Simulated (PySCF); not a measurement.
Runs of PySCF 2.14.0 on C2H6. The cell holds a molecule in a box, 8 atoms: a = 12.000 Å, b = 12.000 Å, c = 12.000 Å, α = 90.00°, β = 90.00°, γ = 90.00°. 

```tsv
task	level	frozen core bands	conv_tol	grid for exchange and correlation	three-body dispersion term	gap on the mesh (eV)
atomic charges	CAM-B3LYP+D3	-	1e-07 Ha	Becke, atom-centred	no	14.00
MP2 correlation energy	HF	2	1e-08 Ha	-	-	(a)
atomic charges	PBE0+D3(OP)	-	1e-07 Ha	Becke, atom-centred	no	11.69
excitation energies (Tamm-Dancoff)	PBE0	2	1e-08 Ha	Becke, atom-centred	-	11.69
```

Alike in all rows: potentials or basis cc-pvdz (all-electron); no spin polarisation; cell as given; k mesh 1 × 1 × 1; smearing fixed.

Question: Estimate the missing entries.

Answer: (a) 18.29.

Caveats: this is a molecule in a periodic box at the Γ point, so its band gap is the HOMO-LUMO gap; the basis of atomic orbitals isn't converged, which shifts pressures, moduli and gaps; the basis is small and the box finite, so much correlation energy is missing and levels can be off by tenths of an eV (some runs); the iterative solver can pass over a root and still report convergence (some runs).

Runs at the PBE level aren't shown here.

Timing: 4 timed runs behind this (inputs of 8 atoms) needed 4.5 to 45 s of wall time each, on 2 threads of Intel Xeon at 2.7 GHz. The hosts were shared with other jobs, which can slow a run.
